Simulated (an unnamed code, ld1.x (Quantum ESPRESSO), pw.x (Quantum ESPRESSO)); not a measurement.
Equation-of-state test of one PAW potential (magnesium (Mg))

ld1.x (Quantum ESPRESSO) 7.5 input, shortened:

```
&input
   title='Mg', zed=12., rel=1, dft='PBE', iswitch=3,
   config='[Ne] 3s2 3p0 3d-2'
 /
 &inputp
   pseudotype=3, lpaw=.true., tm=.true., lloc=-1, rcloc=3.52,
   nlcc=.true., new_core_ps=.true.,
   which_augfun='PSQ', rmatch_augfun_nc=.true.
 /
5
3S  1  0   2.00   0.00  1.90  2.35  0.0
3S  1  0   0.00   4.40  1.90  2.35  0.0
3P  2  1   0.00   0.00  3.20  3.55  0.0
3P  2  1   0.00   1.40  3.20  3.55  0.0
3D  3  2  -2.00  -0.10  2.45  2.65  0.0
 &test
   configts(1)='3s2 3p0'
 /
```

Atomic tests: cutoffs needed: 6 Ry and 6 Ry (the cutoffs (Ry, on a coarse ladder) from which the occupation-weighted sum of valence levels, in a spherical-Bessel basis at the reference potential, stays within 10 and 1 mRy of its value at 400 Ry); ghost test: no extra level below or beside the all-electron valence levels (s, p, d, f tested) (spherical-Bessel basis up to 400 Ry, 20 bohr box); largest excitation error: -14 meV (all-electron minus pseudo) for 3s0 3p1, out of 5 test configurations.

Crystal test: bcc Mg in pw.x 7.5, no spin, 13³ k-points, Fermi–Dirac smearing 0.01 Ry, cutoffs 40/320 Ry. The reference is all-electron LAPW (unnamed code) with the same functional, mesh and smearing; V0 and B0 come from Birch–Murnaghan fits to the pressures at five volumes. Errors are pseudo minus all-electron; Δ is the rms difference of the E(V) curves that follow from these fits, minima aligned, over ±6 % about the mean V0. Mesh and smearing are coarse, so the numbers serve the comparison and aren't converged zero-temperature values; the lattice is a test structure that the element need not adopt.

All-electron: a0 = 3.583 Å (V0 = 22.99 Å³/atom), B0 = 34.7 GPa.

Task: How far does the potential miss the all-electron equation of state?

Result: mean pressure error (GPa): +0.05; a0 (Å): 3.584; a0 error (%): +0.04; B0 error (%): +3.3; Δ (meV/atom): 0.3. The largest radius (3.55 bohr) exceeds half the bond length (2.93 bohr), so the spheres overlap, which is one possible source of error among others.

```tsv
V (Å³/atom)	P all-electron (GPa)	P pseudo (GPa)
21.727	2.20	2.33
22.298	1.13	1.21
22.870	0.19	0.23
23.442	-0.65	-0.63
24.014	-1.38	-1.39
```

Task: At the middle volume, how do free energy and pressure move when the wave cutoff is lowered (ecutrho held at 320 Ry)?

Result:

```tsv
cutoff (Ry)	shift of F (meV/atom)	shift of P (GPa)
18	+0.3	+0.01
24	+0.1	+0.00
32	+0.1	+0.00
```

Input at the middle volume:

```
&control
  calculation='scf', prefix='x', pseudo_dir='./', outdir='./tmp', tstress=.true., disk_io='none'
/
&system
  ibrav=0, nat=1, ntyp=1, ecutwfc=40, ecutrho=320, nbnd=8,
  occupations='smearing', smearing='fd', degauss=0.01
/
&electrons
  conv_thr=1e-09, mixing_beta=0.4, electron_maxstep=70
/
ATOMIC_SPECIES
Mg 1.0 Mg.UPF
CELL_PARAMETERS angstrom
  -1.78814222 1.78814222 1.78814222
  1.78814222 -1.78814222 1.78814222
  1.78814222 1.78814222 -1.78814222
ATOMIC_POSITIONS crystal
Mg 0.0000 0.0000 0.0000
K_POINTS automatic
13 13 13 0 0 0
```

```bash
pw.x < Mg.scf.in > Mg.scf.out
```

Lines of the output:

```
Message from routine setup:
     using ibrav=0 with symmetry is DISCOURAGED, use correct ibrav instead
     lattice parameter (alat)  =       5.8528  a.u.
     unit-cell volume          =     154.3344 (a.u.)^3
     number of electrons       =         2.00
     number of Kohn-Sham states=            8
     kinetic-energy cutoff     =      40.0000  Ry
     charge density cutoff     =     320.0000  Ry
     scf convergence threshold =      1.0E-09
     Exchange-correlation= SLA  PW   PBX  PBC
     number of k points=    84  Fermi-Dirac smearing, width (Ry)=  0.0100
     iteration #  1     ecut=    40.00 Ry     beta= 0.40
     total energy              =     -33.61577440 Ry
     estimated scf accuracy    <       0.00275855 Ry
     iteration #  2     ecut=    40.00 Ry     beta= 0.40
     total energy              =     -33.61644946 Ry
     estimated scf accuracy    <       0.00098550 Ry
     iteration #  3     ecut=    40.00 Ry     beta= 0.40
     total energy              =     -33.61647580 Ry
     estimated scf accuracy    <       0.00000015 Ry
     iteration #  4     ecut=    40.00 Ry     beta= 0.40
     c_bands:  1 eigenvalues not converged
     total energy              =     -33.61648525 Ry
     estimated scf accuracy    <       0.00000001 Ry
     iteration #  5     ecut=    40.00 Ry     beta= 0.40
     total energy              =     -33.61648550 Ry
     estimated scf accuracy    <       0.00000001 Ry
     iteration #  6     ecut=    40.00 Ry     beta= 0.40
     total energy              =     -33.61648523 Ry
     estimated scf accuracy    <       0.00000077 Ry
     iteration #  7     ecut=    40.00 Ry     beta= 0.40
     total energy              =     -33.61648524 Ry
     estimated scf accuracy    <       0.00000002 Ry
     iteration #  8     ecut=    40.00 Ry     beta= 0.40
     total energy              =     -33.61648525 Ry
     estimated scf accuracy    <          1.2E-09 Ry
     iteration #  9     ecut=    40.00 Ry     beta= 0.40
     total energy              =     -33.61648525 Ry
     estimated scf accuracy    <          2.1E-09 Ry
     iteration # 10     ecut=    40.00 Ry     beta= 0.40
     the Fermi energy is     3.6432 ev
!    total energy              =     -33.61648525 Ry
     estimated scf accuracy    <          2.1E-10 Ry
     smearing contrib. (-TS)   =      -0.00215315 Ry
     The total energy is F=E-TS. E is the sum of the following terms:
     one-electron contribution =       1.43625794 Ry
     hartree contribution      =       0.00147368 Ry
     xc contribution           =      -4.54469152 Ry
     ewald contribution        =      -2.15396671 Ry
     one-center paw contrib.   =     -28.35340549 Ry
     convergence has been achieved in  10 iterations
          total   stress  (Ry/bohr**3)                   (kbar)     P=        2.32
     Message from routine punch:
     Nothing written, as per user request (disk_io='none')
```

The run at the middle volume (84 k-points, 10 iterations) took about 7.5 s on one core of a shared host (Neoverse-V2, 96 threads, 742 GiB, load 69).
